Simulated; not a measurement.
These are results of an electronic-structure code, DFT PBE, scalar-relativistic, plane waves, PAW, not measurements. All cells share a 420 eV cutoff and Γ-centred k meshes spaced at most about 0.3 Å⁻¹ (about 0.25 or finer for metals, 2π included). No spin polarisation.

Temperature and zero-point effects are left out.

Two relaxed structures of IrRu₂:

A. Space group I4/mmm (No. 139), tetragonal, a = 2.706 Å, c = 11.492 Å. Ru has 8 Ru at 2.68–2.71 Å and 4 Ir at 2.72 Å; Ir is surrounded by 4 Ir at 2.71 Å and 8 Ru at 2.72 Å.

B. Space group P-3m1 (No. 164), trigonal, a = 2.730 Å, c = 13.027 Å. Around Ru on its first site lie 12 Ru at 2.65–2.73 Å; Ru on its second site is surrounded by 9 Ru at 2.65–2.73 Å and 3 Ir at 2.69 Å; Ir is surrounded by 3 Ru at 2.69 Å and 9 Ir at 2.73–2.77 Å.

**Question.** Which form is favoured at zero pressure, and by what margin per atom?

**Answer.** B is lower, by 25 meV/atom. A has Ru and Ir ordered on fcc sites, space group I4/mmm (No. 139), 14.0 Å³/atom and no gap on its mesh; B has Ru and Ir ordered on hcp sites, space group P-3m1 (No. 164), 14.0 Å³/atom and no gap. Both come from invented guesses. The lowest form computed isn't among them: it has Ru and Ir ordered on hcp sites, space group P6_3/mmc (No. 194), 14.0 Å³/atom and lies 23 meV/atom below the best shown.

For metals, differences of a few meV/atom aren't resolved. These runs have no spin–orbit coupling, which can matter for Ir. Cells relaxed within their symmetry can be saddle points. Some types were kept out of the candidates beforehand, so the set may lack a known form.
